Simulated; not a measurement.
Computed with DFT PBE, scalar-relativistic, plane waves, PAW. All cells share a 420 eV cutoff and Γ-centred k meshes spaced about 0.3 Å⁻¹ or finer (0.25 for metals, 2π included). No spin polarisation in the final relaxations.

These are static total energies at zero pressure. All come from trial cells, and lower structures may exist.

Problem. Which of these relaxed structures of Zn₂Sn₅N is the lowest in energy?
A.

Space group P-3m1 (No. 164). a = 3.325 Å, b = 3.325 Å, c = 18.203 Å, α = 90.00°, β = 90.00°, γ = 120.00°
| atom | site | symmetry | x | y | z |
| --- | --- | --- | --- | --- | --- |
| Zn | 2d | 3m. | 0.3333 | 0.6667 | 0.0552 |
| Sn | 2d | 3m. | 0.6667 | 0.3333 | 0.6569 |
| Sn | 1b | -3m. | 0.0000 | 0.0000 | 0.5000 |
| Sn | 2d | 3m. | 0.6667 | 0.3333 | 0.1878 |
| N | 1a | -3m. | 0.0000 | 0.0000 | 0.0000 |

B.

Space group I4/mmm (No. 139). a = 5.719 Å, b = 5.719 Å, c = 11.705 Å, α = 90.00°, β = 90.00°, γ = 90.00°
| atom | site | symmetry | x | y | z |
| --- | --- | --- | --- | --- | --- |
| Zn | 4c | mmm. | 0.0000 | 0.5000 | 0.0000 |
| Sn | 4e | 4mm | 0.0000 | 0.0000 | 0.1728 |
| Sn | 4d | -4m2 | 0.0000 | 0.5000 | 0.2500 |
| Sn | 2b | 4/mmm | 0.5000 | 0.5000 | 0.0000 |
| N | 2a | 4/mmm | 0.0000 | 0.0000 | 0.0000 |

C.

Space group P4/mmm (No. 123). a = 3.881 Å, b = 3.881 Å, c = 12.449 Å, α = 90.00°, β = 90.00°, γ = 90.00°
```tsv
atom	site	symmetry	x	y	z
Zn	2f	mmm.	0.0000	0.5000	0.0000
Sn	2g	4mm	0.0000	0.0000	0.3487
Sn	2h	4mm	0.5000	0.5000	0.7819
Sn	1d	4/mmm	0.5000	0.5000	0.5000
N	1a	4/mmm	0.0000	0.0000	0.0000
```

Solution. A. It has space group P-3m1 (No. 164); the next, C, with space group P4/mmm (No. 123), lies 81 meV/atom higher. Counting Sn or Zn atoms around N (for each partner element, those within 1.25 times its shortest distance or 1.15 times the sum of covalent radii, where it is the nearest in units of that sum or under 1.3), the lowest has N 6 and the next has N 4. Even the lowest lies +0.17 eV/atom against the elements.

With atoms moved at random, P4/mmm (by 118 meV/atom) fell into a lower structure. Without a clear test, and held by symmetry: P-3m1 and I4/mmm. Some types were kept out of the candidates beforehand, so the set may lack a known form.

Time and hardware: 6 of the runs behind this (PBE cell relaxation; inputs of 8 atoms) took 18 s to 6 min of wall time each (median 75 s), on one thread of Intel Xeon 6975P-C (Granite Rapids). Launch command: `dft run input.yaml --threads 1 --pin off --max-ram 2560MiB --backend cpu --events-out ev --progress --plain --runs-dir out`. The hosts were shared, so the times are rough. The program was a development build.
